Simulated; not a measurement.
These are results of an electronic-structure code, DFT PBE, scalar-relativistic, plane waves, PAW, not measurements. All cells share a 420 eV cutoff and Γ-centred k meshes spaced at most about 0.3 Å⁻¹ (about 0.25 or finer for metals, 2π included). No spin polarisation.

All energies are static (0 K, no zero-point motion).

Two relaxed structures of Zr₂BiN₂:

A.

```yaml
crystal:
  lattice:
    - [4.39941, 0.00000, 0.00000]
    - [0.00000, 4.39941, 0.00000]
    - [0.00000, 0.00000, 4.55330]
  atoms:
    - { symbol: Zr, position: [0.50000, 0.00000, 0.50000] }
    - { symbol: Zr, position: [0.00000, 0.50000, 0.50000] }
    - { symbol: Bi, position: [0.00000, 0.00000, 0.00000] }
    - { symbol: N, position: [0.50000, 0.50000, 0.65704] }
    - { symbol: N, position: [0.50000, 0.50000, 0.34296] }
```

B.

```yaml
crystal:
  lattice:
    - [3.90714, 0.00000, 0.00000]
    - [0.00000, 3.90714, 0.00000]
    - [0.00000, 0.00000, 7.27612]
  atoms:
    - { symbol: Zr, position: [0.50000, 0.00000, 0.50000] }
    - { symbol: Zr, position: [0.00000, 0.50000, 0.50000] }
    - { symbol: Bi, position: [0.00000, 0.00000, 0.00000] }
    - { symbol: N, position: [0.00000, 0.00000, 0.66966] }
    - { symbol: N, position: [0.00000, 0.00000, 0.33034] }
```

Task: Which form is favoured at zero pressure, and by what margin per atom?

Result: A is lower, by 299 meV/atom. A has space group P4/mmm (No. 123), 17.6 Å³/atom and no gap on its mesh; B has space group P4/mmm (No. 123), 22.2 Å³/atom and no gap. Counting N atoms around Bi and Zr (those within 1.25 times the shortest such distance or 1.15 times the sum of covalent radii; a plus sign parts nearer from farther groups; the shortest distance is added where it is long for a bond), A has Zr 4, Bi 8+8 from 3.5 Å and B has Zr 4, Bi 2. A holds N–N pairs (shortest 1.43 Å); in B the shortest N–N distance is 2.47 Å. The denser one is the lower, and pressure would at first widen the difference. In A, Zr has 4 N at 2.31 Å, 4 Zr at 3.11 Å and 4 Bi at 3.17 Å; Bi has 8 Zr at 3.17 Å and 8 N at 3.48 Å; N is surrounded by 1 N at 1.43 Å, 4 Zr at 2.31 Å, 1 N at 3.12 Å and 4 Bi at 3.48 Å. In B, Zr has 4 N at 2.31 Å and 4 Zr at 2.76 Å; around Bi lie 2 N at 2.40 Å; around N lie 4 Zr at 2.31 Å, 1 Bi at 2.40 Å and 1 N at 2.47 Å. Both come from invented guesses.

Spin–orbit coupling, which can matter for Bi, is left out. A magnetic state wasn't ruled out in cells without spin, among them P4/mmm at 17.6 Å³/atom, P4/mmm at 22.2 Å³/atom. Cells relaxed within their symmetry can be saddle points.
